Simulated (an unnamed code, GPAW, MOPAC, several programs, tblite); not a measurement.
**What each method gives for HfSSe (Janus 2H monolayer)**

HfSSe (Janus 2H monolayer), relaxed with r2SCAN in the unnamed code, was computed with several methods. In-plane lattice: a = 3.605 Å, b = 3.605 Å, γ = 120.0°; thickness between the outer nuclei 3.21 Å. Hf is surrounded by 3 S at 2.56 Å and 3 Se at 2.70 Å; S is surrounded by 3 Hf at 2.56 Å; Se is surrounded by 3 Hf at 2.70 Å. Values at 0 K without nuclear motion; spin polarisation is off, and the phase may be a hypothetical one.

```
CELL_PARAMETERS angstrom
3.60462 0.00000 0.00000
-1.80231 3.12169 0.00000
0.00000 0.00000 31.12699
ATOMIC_POSITIONS crystal
Hf 0.33333 0.66667 0.29148
S 0.66667 0.33333 0.33959
Se 0.66667 0.33333 0.23634
```
Two periodic directions, a and b.

Gaps and times are for a single point on this cell. Times are rough, from shared hosts (Arm Neoverse V2), and each method has its own mesh and cell size. PM7 (MOPAC) and PM6 (MOPAC): levels, charges or heat of formation failed a check of plausibility, so no values are given. PM6 (MOPAC), PM7 (MOPAC), GFN1-xTB (tblite), GFN2-xTB (tblite) treat a cluster of cells at its zone centre, which samples few k points: where these miss a band edge, the gap comes out too large for that reason alone. Gaps from k meshes are read at a limited set of points (mesh, symmetry points, PBE's band edges), so each method's own least gap may be somewhat smaller. xTB and the PM methods were fitted mostly to molecules, and can miss a solid's gap by electronvolts. Minimal bases can be far off for gaps. GLLB-SC's gap includes the derivative discontinuity. d marks a direct gap, i an indirect one (no mark: not told apart), a dash a value that wasn't computed or didn't pass its checks.

```tsv
method	kind	gap (eV)	atoms computed	processor time
GFN1-xTB (tblite)	tight binding	1.11	27	–
GFN2-xTB (tblite)	tight binding	0.63	27	–
PM7 (MOPAC)	semi-empirical	–	27	–
light PBE (260 eV and a coarse mesh)	light plane-wave	0.96 i	3	5.4 s
PBE/single zeta (GPAW)	small basis	0.73 i	3	–
PM6 (MOPAC)	semi-empirical	–	27	–
PBE	semilocal	0.97 i	3	20 s
r2SCAN	semilocal	1.29 i	3	48 s
GLLB-SC (GPAW)	model potential	1.96	3	–
```

Against r2SCAN (1.29 eV) and with closed or daggered gaps left aside, the nearest gap at the points sampled is that of GFN1-xTB (tblite) (-0.18 eV) and the farthest that of GLLB-SC (GPAW) (+0.67 eV). r2SCAN is only a yardstick of convenience: semilocal gaps usually lie below measured ones, which GLLB-SC and hybrids aim to mend.

No spin-orbit coupling is included; it can move band edges with weight on the heavy atoms by tenths of an eV.
